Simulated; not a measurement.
System: Fe4C, a cell derived from the structure in space group 215 by a strain and random displacements, 5 atoms in the cell.

These are results of PBE, all-electron LAPW, point nucleus in a development build, not measurements.

k-mesh 3×3×3 Γ-centred; Fermi–Dirac smearing of 0.15 eV; starting moments Fe1 4, Fe2 4, Fe3 4, Fe4 4 μB.

```xyz
5
Lattice="3.7720 0.0139 0.0428 0.0139 3.7723 0.0135 0.0428 0.0135 3.8798" Properties=species:S:1:pos:R:3:forces:R:3 pbc="T T T" pressure_GPa=5.80
Fe    2.7708    1.4072    1.1470   -0.7971   -0.1819    0.5239
Fe    0.6352    1.4248    3.0891    0.6393   -0.2014   -0.4654
Fe    0.5928    3.2348    1.2859   -1.5347   -1.8354    2.2102
Fe    2.7353    3.1101    3.1868   -0.3515    0.2678   -0.6613
C     1.5474    0.3049    0.2840    2.0441    1.9509   -1.6074
```

Forces are in eV/Å.

```
Largest force : 3.257 eV/Å on Fe3
Net moment    : 7.32 μB
```

The k-mesh is coarse, so these values belong to this mesh and can lie far from the converged ones. One magnetic order was tried; another may lie lower.
